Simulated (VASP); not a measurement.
# Si2Ni in VASP: work function with PBE

Aim: the work function of Si2Ni with PBE.

Everything below comes from runs of VASP 6.6.1. Logs are shortened: lines on timing, memory, paths and dates and some standing lists are left out, and cuts for length are marked.

### 1 Starting point

The cell holds a slab with vacuum, 9 atoms: a = 3.867 Å, b = 3.867 Å, c = 33.735 Å, α = 90.00°, β = 90.00°, γ = 120.00°.

The cell was built by a generator and needn't be a form met in nature.

### 2 Work function, PBE

The input, INCAR:

```
SYSTEM = Si2Ni
ALGO = Fast ; DIPOL = 0.5 0.5 0.500
EDIFF = 1E-7 ; ENCUT = 520
GGA = PE ; IDIPOL = 3
ISIF = 2 ; ISMEAR = 1
KPAR = 2 ; LASPH = .True.
LCHARG = .True. ; LDIPOL = .True.
LREAL = .False. ; LVACPOTAV = .True.
LVHAR = .True. ; LWAVE = .False.
NELM = 150 ; PREC = Accurate
SIGMA = 0.1
```

The input, KPOINTS:

```
k-points
0
Gamma
  10 10 1
  0 0 0
```

The input, POSCAR:

```
Si2Ni                                   
1.0
    3.8668983000      0.0000000000      0.0000000000
   -1.9334491000      3.3488322000      0.0000000000
    0.0000000000      0.0000000000     33.7346125700
  Si              Ni            
     6     3
Direct
     0.6666669999999968    0.3333330000000032    0.3877446255446835
     0.0000000000000000    0.0000000000000000    0.4294087160795295
     0.3333340000000007    0.6666659999999993    0.4769454010988661
     0.6666669999999968    0.3333330000000032    0.5230575889011326
     0.0000000000000000    0.0000000000000000    0.5705942839204700
     0.3333340000000007    0.6666659999999993    0.6122553744553164
     0.3333340000000007    0.6666659999999993    0.4081736444198867
     0.0000000000000000    0.0000000000000000    0.4999984999999967
     0.6666669999999968    0.3333330000000032    0.5918263555801134
```

Potentials or basis: VASP PAW PBE potentials, release 64 (Si, Ni).

Started as:

```bash
cat potpaw_PBE.64/Si/POTCAR potpaw_PBE.64/Ni/POTCAR > POTCAR
mpirun -np 2 vasp_std > vasp.out
```

OUTCAR:

```text
SYSTEM = Si2Ni
   EDIFF = 1E-7
   ENCUT = 520
   GGA = PE
   ISIF = 2
   ISMEAR = 1
   LASPH = .True.
   LREAL = .False.
   NELM = 150
   PREC = Accurate

 ion  position               nearest neighbor table
   1  0.667  0.333  0.388-   7 2.34   7 2.34   7 2.34   2 2.64   2 2.64   2 2.64
   2  0.000  0.000  0.429-   7 2.34   7 2.34   7 2.34   8 2.38   1 2.64   1 2.64   1 2.64   3 2.75
                             3 2.75   3 2.75
   3  0.333  0.667  0.477-   7 2.32   8 2.36   8 2.36   8 2.36   4 2.72   4 2.72   4 2.72   2 2.75
                             2 2.75   2 2.75
   4  0.667  0.333  0.523-   9 2.32   8 2.36   8 2.36   8 2.36   3 2.72   3 2.72   3 2.72   5 2.75
                             5 2.75   5 2.75
   5  0.000  0.000  0.571-   9 2.34   9 2.34   9 2.34   8 2.38   6 2.64   6 2.64   6 2.64   4 2.75
                             4 2.75   4 2.75
   6  0.333  0.667  0.612-   9 2.34   9 2.34   9 2.34   5 2.64   5 2.64   5 2.64
   7  0.333  0.667  0.408-   3 2.32   1 2.34   1 2.34   1 2.34   2 2.34   2 2.34   2 2.34
   8  0.000  0.000  0.500-   3 2.36   3 2.36   3 2.36   4 2.36   4 2.36   4 2.36   2 2.38   5 2.38

   9  0.667  0.333  0.592-   4 2.32   6 2.34   6 2.34   6 2.34   5 2.34   5 2.34   5 2.34

  LATTYP: Found a hexagonal cell.
 ALAT       =     3.8668983000
 C/A-ratio  =     8.7239461586

  Lattice vectors:

 A1 = (   3.8668983000,   0.0000000000,   0.0000000000)
 A2 = (  -1.9334491000,   3.3488322000,   0.0000000000)
 A3 = (   0.0000000000,   0.0000000000,  33.7346125700)

Analysis of symmetry for initial positions (statically):
=====================================================================
 Subroutine PRICEL returns:
 Original cell was already a primitive cell.

 Routine SETGRP: Setting up the symmetry group for a
 hexagonal supercell.

 Subroutine GETGRP returns: Found 12 space group operations
 (whereof 12 operations were pure point group operations)
 out of a pool of 24 trial point group operations.

The static configuration has the point symmetry D_3d.

Analysis of symmetry for dynamics (positions and initial velocities):
=====================================================================
 Subroutine PRICEL returns:
 Original cell was already a primitive cell.

 Routine SETGRP: Setting up the symmetry group for a
 hexagonal supercell.

 Subroutine GETGRP returns: Found 12 space group operations
 (whereof 12 operations were pure point group operations)
 out of a pool of 24 trial point group operations.

The dynamic configuration has the point symmetry D_3d.

 Subroutine INISYM returns: Found 12 space group operations
 (whereof 12 operations are pure point group operations),
 and found     1 'primitive' translations

----------------------------------------------------------------------------------------

                                     Primitive cell

  volume of cell :     436.8495

  direct lattice vectors                    reciprocal lattice vectors
     3.866898300  0.000000000  0.000000000     0.258605198  0.149305775  0.000000000
    -1.933449100  3.348832200  0.000000000     0.000000000  0.298611558  0.000000000
     0.000000000  0.000000000 33.734612570     0.000000000  0.000000000  0.029643145

  length of vectors
     3.866898300  3.866898308 33.734612570     0.298611558  0.298611558  0.029643145

  position of ions in fractional coordinates (direct lattice)
     0.666667000  0.333333000  0.387744626
     0.000000000  0.000000000  0.429408716
     0.333334000  0.666666000  0.476945401
     0.666667000  0.333333000  0.523057589
     0.000000000  0.000000000  0.570594284
     0.333334000  0.666666000  0.612255374
     0.333334000  0.666666000  0.408173644
     0.000000000  0.000000000  0.499998500
     0.666667000  0.333333000  0.591826356

  ion indices of the primitive-cell ions
   primitive index   ion index
                 1           1
                 2           2
                 3           3
                 4           4
                 5           5
                 6           6
                 7           7
                 8           8
                 9           9

----------------------------------------------------------------------------------------

 KPOINTS: k-points

Automatic generation of k-mesh.
 Grid dimensions read from file:
 generate k-points for:   10   10    1

 Generating k-lattice:

  Cartesian coordinates                     Fractional coordinates (reciprocal lattice)
     0.025860520  0.014930578  0.000000000     0.100000000 -0.000000000  0.000000000
     0.000000000  0.029861156  0.000000000     0.000000000  0.100000000  0.000000000
     0.000000000  0.000000000  0.029643145     0.000000000  0.000000000  1.000000000

  Length of vectors
     0.029861156  0.029861156  0.029643145

  Shift w.r.t. Gamma in fractional coordinates (k-lattice)
     0.000000000  0.000000000  0.000000000

 Subroutine IBZKPT returns following result:
 ===========================================

 Found     14 irreducible k-points:

 Following reciprocal coordinates:
            Coordinates               Weight
  0.000000  0.000000  0.000000      1.000000
  0.100000  0.000000  0.000000      6.000000
  0.200000  0.000000  0.000000      6.000000
  0.300000  0.000000  0.000000      6.000000
  0.400000  0.000000  0.000000      6.000000
  0.500000  0.000000  0.000000      3.000000
  0.100000  0.100000  0.000000      6.000000
  0.200000  0.100000  0.000000     12.000000
  0.300000  0.100000  0.000000     12.000000
  0.400000  0.100000  0.000000     12.000000
  0.200000  0.200000  0.000000      6.000000
  0.300000  0.200000  0.000000     12.000000
  0.400000  0.200000  0.000000      6.000000
  0.300000  0.300000  0.000000      6.000000
   k-points           NKPTS =     14   k-points in BZ     NKDIM =     14   number of bands    NBANDS=     32
   number of dos      NEDOS =    301   number of ions     NIONS =      9
   total plane-waves  NPLWV = 226800
   dimension x,y,z NGX =    30 NGY =   30 NGZ =  252
   dimension x,y,z NGXF=    60 NGYF=   60 NGZF=  504
   ions per type =               6   3
   NGX,Y,Z   is equivalent  to a cutoff of  12.90, 12.90, 12.42 a.u.
   NGXF,Y,Z  is equivalent  to a cutoff of  25.80, 25.80, 24.84 a.u.
 SYSTEM =  Si2Ni
   PREC   = accura    normal or accurate (medium, high low for compatibility)
   ISTART =      0    job   : 0-new  1-cont  2-samecut
   ICHARG =      2    charge: 1-file 2-atom 10-const
   ISPIN  =      1    spin polarized calculation?
   LNONCOLLINEAR =      F non collinear calculations
   LSORBIT =      F    spin-orbit coupling
   LASPH  =      T    aspherical Exc in radial PAW
   ENCUT  =  520.0 eV  38.22 Ry    6.18 a.u.   7.19  7.19 62.72*2*pi/ulx,y,z
   NELM   =    150;   NELMIN=  2; NELMDL= -5     # of ELM steps
   EDIFF  = 0.1E-06   stopping-criterion for ELM
   LREAL  =      F    real-space projection
   EDIFFG = 0.1E-05   stopping-criterion for IOM
   NSW    =      0    number of steps for IOM
   IBRION =     -1    ionic relax: 0-MD 1-quasi-New 2-CG
   NFREE  =      0    steps in history (QN), initial steepest desc. (CG)
   ISIF   =      2    stress and relaxation
   ISYM   =      2    0-nonsym 1-usesym 2-fastsym
   POTIM  = 0.5000    time-step for ionic-motion
   TEBEG  =    0.0;   TEEND  =   0.0 temperature during run
   PSTRESS=    0.0 pullay stress
   NELECT =      54.0000    total number of electrons
   NUPDOWN=      -1.0000    fix difference up-down
   EMIN   =  10.00;   EMAX   =-10.00  energy-range for DOS
   EFERMI =   0.00;   METHOD = LEGACY
   ISMEAR =     1;   SIGMA  =   0.10  broadening in eV -4-tet -1-fermi 0-gaus
   EFERMI_NEDOS =   21; number of points for ismear=-14 and -15
   IALGO  =     68    algorithm
   IMIX   =      4    mixing-type and parameters
     AMIX     =   0.40;   BMIX     =  1.00
     AMIX_MAG =   1.60;   BMIX_MAG =  1.00
  volume/ion in A,a.u.               =      48.54       327.56
  Fermi-wavevector in a.u.,A,eV,Ry     =   0.815509  1.541089  9.048623  0.665055
  Thomas-Fermi vector in A             =   1.925610
   LORBIT       =      0    0 simple, 1 ext, 2 COOP (PROOUT), +10 PAW based schemes
   GGA     = PE    functional components
   LHFCALC =     F    Hartree Fock is set to
   AEXX    =    0.0000 exact exchange contribution
   IVDW    =     0    specifies the selected vdW correction
   LEPSILON=     F    determine dielectric tensor
   LRPA    =     F    only Hartree local field effects (RPA)
 non-spin polarized calculation
 RMM-DIIS sequential band-by-band and
 Methfessel and Paxton  Order N= 1 SIGMA  =   0.10
  energy-cutoff  :      520.00
  volume of cell :      436.85
 maximum number of plane-waves:     11823
 NGX is ok and might be reduce to    30
   NGX = 15   NGY = 15   NGZ =125

 number of electron      53.9999991 magnetization

 dipolmoment           0.000000      0.000000     -0.000656 electrons x Angstroem

 Free energy of the ion-electron system (eV)
  ---------------------------------------------------
  ext. energy  EPLUGINS =         0.00000000
  ---------------------------------------------------
  free energy    TOTEN  =       -50.45965620 eV

  energy without entropy =      -50.45415235  energy(sigma->0) =      -50.45782158

 E-fermi :  -0.5093     XC(G=0):  -3.7235

 val. band max:       -0.5136364703   @ k =   0.1000   0.0000   0.0000
 cond. band min:      -0.4982937679   @ k =   0.3000   0.3000   0.0000
 fundamental gap:      0.0153427024
 Fermi energy:        -0.5092999350

 k-point     1 :       0.0000    0.0000    0.0000
  band No.  band energies     occupation
      1     -13.7486      2.00000
      2     -12.7990      2.00000
      3     -11.3382      2.00000
      4      -8.7469      2.00000
      5      -6.6905      2.00000
      6      -5.3960      2.00000
[... 24 lines left out ...]
     31       1.2480     -0.00000
     32       1.4041     -0.00000
[... 424 lines left out ...]
      2      -9.8132      2.00000
      3      -9.5408      2.00000
      4      -9.3716      2.00000
      5      -8.7256      2.00000
      6      -8.7141      2.00000
[... 24 lines left out ...]
     31       1.6053      0.00000
     32       2.0573      0.00000

------------------------ aborting loop because EDIFF is reached ----------------------------------------

  FORCE on cell =-STRESS in cart. coord.  units (eV):
  Direction    XX          YY          ZZ          XY          YZ          ZX
  --------------------------------------------------------------------------------------
  -------------------------------------------------------------------------------------
  Total       -3.1753722     -3.1753723     -0.0504019     -0.0000000      0.0000000      0.0000000
  in kB      -11.6459081    -11.6459083     -0.1848526     -0.0000002      0.0000000      0.0000000
  external PRESSURE =      -7.8255563 kB  Pullay stress =       0.0000000 kB

 VOLUME and BASIS-vectors are now :
 -----------------------------------------------------------------------------
  energy-cutoff  :      520.00
  volume of cell :      436.85
      direct lattice vectors                 reciprocal lattice vectors
     3.866898300  0.000000000  0.000000000     0.258605198  0.149305775  0.000000000
    -1.933449100  3.348832200  0.000000000     0.000000000  0.298611558  0.000000000
     0.000000000  0.000000000 33.734612570     0.000000000  0.000000000  0.029643145

 POSITION                                       TOTAL-FORCE (eV/Angst)
 -----------------------------------------------------------------------------------
      1.93345      1.11628     13.08041         0.000000     -0.000000     -0.002761
      0.00000      0.00000     14.48594         0.000000      0.000000      0.004780
      0.00000      2.23255     16.08957         0.000000     -0.000000     -0.004909
      1.93345      1.11628     17.64515        -0.000000      0.000000      0.004909
      0.00000      0.00000     19.24878        -0.000000      0.000000     -0.004780
      0.00000      2.23255     20.65420        -0.000000      0.000000      0.002761
      0.00000      2.23255     13.76958         0.000000     -0.000000      0.004649
      0.00000      0.00000     16.86726        -0.000000      0.000000     -0.000000
      1.93345      1.11628     19.96503         0.000000      0.000000     -0.004649
 -----------------------------------------------------------------------------------
    total drift:                               -0.000315      0.000182     -0.045403

  FREE ENERGIE OF THE ION-ELECTRON SYSTEM (eV)
  ---------------------------------------------------
  free  energy   TOTEN  =       -50.4596561985 eV

  energy  without entropy=      -50.4541523535  energy(sigma->0) =      -50.45782158

 vacuum level on the upper side and lower side of the slab         4.020         4.030
```

It took 5.6 min on 2 MPI ranks of Intel Xeon Platinum 8259CL at 2.50GHz (Skylake/Cascade Lake), shared host; peak memory 0.58 GiB.

Results:

```
Free energy                     : -50.4597 eV
Largest force                   : 0.005 eV/Å
Band gap on the k mesh          : none (metal or under the smearing width)
Work function of the upper face : 4.53 eV
Work function of the lower face : 4.54 eV
```

Forces on the atoms (eV/Å):
```
Si   0.000  0.000 -0.003
Si   0.000  0.000  0.005
Si   0.000  0.000 -0.005
Si   0.000  0.000  0.005
Si   0.000  0.000 -0.005
Si   0.000  0.000  0.003
Ni   0.000  0.000  0.005
Ni   0.000  0.000  0.000
Ni   0.000  0.000 -0.005
```

Levels at points of the mesh, in eV from the Fermi level:
```
           k point  band 24  band 25  band 26  band 27  band 28  band 29  band 30  band 31
(0.00, 0.00, 0.00)     0.44     0.44     0.64     1.31     1.45     1.63     1.63     1.76
(0.50, 0.00, 0.00)    -2.48    -1.75    -1.74    -1.43     0.05     0.18     0.59     1.22
```

Spin polarisation is off, so any magnetic state and its effect on volume and gap are missing.
